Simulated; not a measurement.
# Is this Li2ZnO2 structure stable?

It was reached by relaxing an invented guess, and it needn't be the stable form of this composition.

Theory: DFT PBE, scalar-relativistic, plane waves, PAW. The final run on the 10-atom cell used 420 eV, a Γ-centred 6×6×6 mesh, 0.02 eV smearing and no spin polarisation.

```
Li Zn O
1.0
     3.70701   -3.17232    0.00000
     3.70701    3.17232    0.00000
    -1.85621    0.00000    4.94253
Li Zn O
4 2 4
Direct
  0.00612 0.51247 0.98956
  0.51247 0.00612 0.98956
  0.54456 0.54456 0.10873
  0.90897 0.90897 0.58953
  0.04027 0.04027 0.12513
  0.41277 0.41277 0.60041
  0.22211 0.71915 0.83103
  0.81867 0.81867 0.21629
  0.71915 0.22211 0.83103
  0.31448 0.31448 0.21872
```

Energies over the elements count from the elements' standard structures at the same level (O₂ as a molecule), with no fitted energy shifts.

Problem. These tests were run: energy against the elements; phonons on a 2×2×2 q mesh. What do they show?

Solution.

```
                       test                         result
energy against the elements                 −1.616 eV/atom
  phonons on a 2×2×2 q mesh  no imaginary mode on the mesh
```

It fails none of these tests. Whether a mixture of other phases lies lower isn't tested here.

The run for the phonons used a 6×6×6 k mesh.

Wall-clock times, where recorded: PBE single point (10 atoms), 2.4 s; PBE cell relaxation (10 atoms), 13 s; PBE phonon run, 28 min. They ran on 4 threads of Intel Xeon Platinum 8488C (Sapphire Rapids). The times give a sense of scale, and aren't a controlled comparison. The hosts were shared with other jobs. The program was a development build.
